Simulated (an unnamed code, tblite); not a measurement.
NiTe₂: GFN1-xTB, run from Python

These are simulated results from tblite 0.8.0, not measurements. The cell was built from a prototype and was relaxed with r2SCAN in plane waves (unnamed code). It may be hypothetical. It is a single sheet, repeated along a and b, with vacuum along c. All runs are without spin polarisation, and a magnetic state may lie lower.

In-plane lattice: a = 3.757 Å, b = 3.757 Å, γ = 120.0°; thickness between the outer nuclei 2.73 Å. Ni is surrounded by 6 Te at 2.56 Å; Te is surrounded by 3 Ni at 2.56 Å.

tblite solves periodic systems at the zone centre alone, so the script builds a cluster of 3×3×1 conventional cells (27 atoms), which folds in a coarse mesh of k points.

The script, run.py:

```python
import json
from ase import Atoms
from ase.build import make_supercell
from ase.units import Bohr, GPa, Hartree
from tblite.interface import Calculator

atoms = Atoms(['Ni', 'Te', 'Te'],
              cell=[[3.756535, -0.0, -0.0], [-1.878268, 3.253255, 0.0], [-0.0, -0.0, 30.228018]],
              scaled_positions=[[-0.0, -0.0, 0.297737], [0.333333, 0.666667, 0.342863], [0.666667, 0.333333, 0.252611]],
              pbc=True)
cluster = make_supercell(atoms, [[3, 0, 0], [0, 3, 0], [0, 0, 1]])
calc = Calculator('GFN1-xTB', cluster.numbers, cluster.positions / Bohr, lattice=cluster.cell[:] / Bohr, periodic=cluster.pbc)
calc.set('temperature', 0.02 / Hartree)
calc.set('max-iter', 150)
res = calc.singlepoint()
levels = res.get('orbital-energies') * Hartree
nv = round(res.get('orbital-occupations').sum() / 2)
cells = len(cluster) // len(atoms)
out = {'energy_per_cell': res.get('energy') * Hartree / cells, 'homo': levels[nv - 1], 'lumo': levels[nv],
       'stress': (-res.get('virial') * Hartree / cluster.get_volume() / GPa).tolist(), 'charges': res.get('charges')[:len(atoms)].tolist(), 'electrons': 2 * nv / cells}
json.dump(out, open('results.json', 'w'))
for key, value in out.items():
    print(key, value)
```

Command: `python run.py`.

The log:

```
------------------------------------------------------------
  cycle        total energy    energy error   density error
------------------------------------------------------------
      1     -105.9327424027  -1.0581851E+02   7.7592664E-01
      2     -105.4782712279   4.5447117E-01   4.5953148E-01
      3     -106.0107287679  -5.3245754E-01   4.3325094E-01
      4     -106.3275458330  -3.1681707E-01   3.1501322E-02
      5     -106.3316852907  -4.1394577E-03   2.6389506E-03
      6     -106.3316327737   5.2517047E-05   3.4608837E-03
      7     -106.3315846421   4.8131543E-05   2.5730461E-03
      8     -106.3316890052  -1.0436311E-04   4.1067555E-05
      9     -106.3316890010   4.1841588E-09   3.3118437E-05
     10     -106.3316890096  -8.5071861E-09   1.9012405E-05
------------------------------------------------------------

energy_per_cell -321.4925151402101
homo -8.245266138379394
lumo -8.168995057664555
stress [[-0.7931137581040713, -2.4374298402349733e-05, -2.228976417654237e-05], [-2.437429840244809e-05, -0.7931372994182381, 1.0206832250370726e-05], [-2.2289764176532525e-05, 1.0206832250452456e-05, -1.2537796484157882]]
charges [-0.28231283764429393, 0.14120810591922972, 0.14120810131372807]
electrons 22.0
```

The cycle table is in hartree for the whole cluster, and the lines after it are in eV (the energy for one cell). The printed stress is in GPa and positive in compression, and the pressure is its mean diagonal, here averaged over the vacuum too.

GFN1-xTB gives a gap of 0.08 eV. On the same cell, plane-wave PBE (unnamed code, 12×12×1 k points and the special points) gives no gap (an overlap of 0.54 eV at the points read) and r2SCAN no gap (an overlap of 0.45 eV at the points read); on shared hosts these took about 14 and 37 core-seconds on the 3-atom cell. Spin-orbit coupling, left out in all these runs, can cut or reorder the gap by tenths of an eV, up to about 1 eV with Pb or Bi.

xTB was fitted mostly to molecules, and a small cluster samples few k points, so gaps, pressures and kinks along a curve can be far from a solid's.

No spin-orbit coupling is included; it can move band edges with weight on the heavy atoms by tenths of an eV.
